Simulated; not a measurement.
**Ga2SbAs: zone-centre modes**

All numbers below come from DFT PBE, scalar-relativistic, plane waves, PAW. Cutoff 420 eV, 12×12×6 k-points (Γ-centred), Fermi-Dirac smearing of 0.15 eV. No spin polarisation. Phonons by linear response, acoustic sum rule imposed.

Equilibrium structure at this level:
```yaml
crystal:
  lattice:
    - [4.22078, 0.00000, 0.00000]
    - [-2.11039, 3.65530, 0.00000]
    - [0.00000, 0.00000, 6.96242]
  atoms:
    - { symbol: Ga, position: [0.00000, 0.00000, 0.48595] }
    - { symbol: Ga, position: [0.66667, 0.33333, 0.01571] }
    - { symbol: Sb, position: [0.00000, 0.00000, 0.87350] }
    - { symbol: As, position: [0.66667, 0.33333, 0.37464] }
```

The cell was built by swapping an element in a database structure (itself possibly hypothetical) and relaxing; it need not be the stable form of this composition. In a metal, frequencies and elastic constants depend on the k mesh and the smearing, soft modes and shear constants most. Spin–orbit coupling is left out, which matters for heavy elements. A semilocal functional can close a gap that the real compound has.

Problem. Is this structure stable against zone-centre distortions?

Solution. Yes, at Γ: no optical mode is imaginary. Strains and other wave vectors aren't tested by this run.

Problem. List the optical modes at Γ (i marks imaginary ones).

Solution.
```
frequency (meV) degeneracy
            5.7           2
           20.4           1
           23.9           1
           26.2           2
           27.8           2
           29.2           1
```

Cost: 1 run of about 6.7 core-minutes, on Intel Xeon Platinum 8559C (Emerald Rapids) (shared hosts).